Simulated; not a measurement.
## LaP (rocksalt): the band gap by level of theory

All numbers come from an electronic-structure code. The values are computed, non-magnetic, and not measurements.

Structure: rocksalt LaP, at its r2SCAN minimum. La is surrounded by 6 P at 3.04 Å; P is surrounded by 6 La at 3.04 Å.

Space group Fm-3m (No. 225). a = 6.075 Å, b = 6.075 Å, c = 6.075 Å, α = 90.00°, β = 90.00°, γ = 90.00°
```tsv
atom	site	symmetry	x	y	z
La	4a	m-3m	0.0000	0.0000	0.0000
P	4b	m-3m	0.5000	0.0000	0.0000
```

Band edges at fixed r2SCAN geometry:
```
    level  k mesh             gap (eV)      kind  edges  least direct gap (eV)        rough cost
      LDA   8×8×8  none (overlap 0.20)         –      –                      –  2.2 core-seconds
      PBE   8×8×8  none (overlap 0.11)         –      –                      –  2.8 core-seconds
  PBE+SOC   8×8×8  none (overlap 0.14)         –      –                      –   12 core-seconds
   r2SCAN   8×8×8                 0.11  indirect  Γ → X                   0.36    6 core-seconds
    HSE06   6×6×6                 0.16  indirect  Γ → X                   0.53  2.8 core-minutes
HSE06+SOC   4×4×4                 0.11  indirect  Γ → X                   0.44    5 core-minutes
```
All runs use a smearing of 0.02 eV.
Wave cutoffs: 420 eV, 500 eV (r2SCAN).
Costs come from shared machines and give only the order; PBE's includes the band path. The runs had 4 threads of Arm Neoverse V1, with other jobs on the host.

The HSE06 gap is indirect, 0.16 eV (Γ to X), below the direct gap of 0.53 eV at X. With PBE+SOC the bands overlap by 0.14 eV (counted from 1, band 16 peaks at Γ and band 17 bottoms out at X): no gap.

The levels disagree on the kind of gap: indirect with r2SCAN, HSE06, HSE06+SOC; no gap with LDA, PBE, PBE+SOC.

Only the levels marked +SOC include spin-orbit coupling.

Where bands overlap the cell is a metal at that level, and these k meshes limit energies, forces and stress. Overlaps of a few tenths of an eV in semilocal functionals can be an artefact that a hybrid or GW lifts.

The meshes of the hybrids are coarse, so their gaps aren't converged to the digits shown.
